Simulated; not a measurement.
# RaGaGeH (space group P3m1, from a cell of BaGaGeH)

Level of theory: DFT, PBE, scalar-relativistic, no spin polarisation; plane waves to 600 eV with PAW datasets, 10×10×6 k-mesh, Gaussian smearing of 0.05 eV. The datasets are the program's generated set soft_2.

```xyz
4
Lattice="4.4293 0.0000 0.0000 -2.2147 3.8359 0.0000 0.0000 0.0000 5.4555" Properties=species:S:1:pos:R:3 pbc="T T T"
Ra    0.0000    2.5573    0.0337
Ga    0.0000    0.0000    3.0062
Ge    2.2147    1.2786    2.4656
H     0.0000    0.0000    4.7502
```

The structure was built from a prototype; whether the compound forms in it isn't claimed.

The geometry was relaxed with PBE and stays fixed; the gap of the first row includes a band path, the others are on their meshes. A negative pressure means that the level wants a smaller cell.

```tsv
level	k-mesh	gap (eV)	P (GPa)	rough cost (core-min)
PBE	10×10×6	metal	0.0	–
LDA	10×10×6	metal	-3.7	0.7
```

(1) And under r²SCAN (10×10×6): gap, pressure?

(2) What do the gap and the pressure become under PBEsol (10×10×6)?

Answers:

(1) Gap 0.16 eV, pressure -1.0 GPa; cost roughly 70 core-seconds.

(2) Gap zero (metallic), pressure -2.4 GPa; cost about 40 core-seconds.

**Why the levels differ.**

To first order a pressure P at this geometry moves the equilibrium volume by ΔV/V ≈ P/B0, with B0 = 39 GPa from PBE's equation of state: r²SCAN −1.03/39.4 = −2.6 %, about 22.6 Å³/atom; PBEsol −2.36/39.4 = −6.0 %, about 21.8 Å³/atom; LDA −3.75/39.4 = −9.5 %, about 21.0 Å³/atom (from 23.17). These are estimates, not relaxations, and those over 6 % overshoot where the cell shrinks, since it stiffens.

The pressures rise from LDA over PBEsol to PBE. The gradient terms favour an uneven density and so weaken the binding; PBEsol's are smaller than PBE's, and LDA has none.

No row holds spin–orbit coupling, which matters for elements this heavy.

A gap on the mesh alone may close between its points.

Pressures are a third of the stress tensor's trace; costs are rough, on shared cores (Arm Neoverse V2).
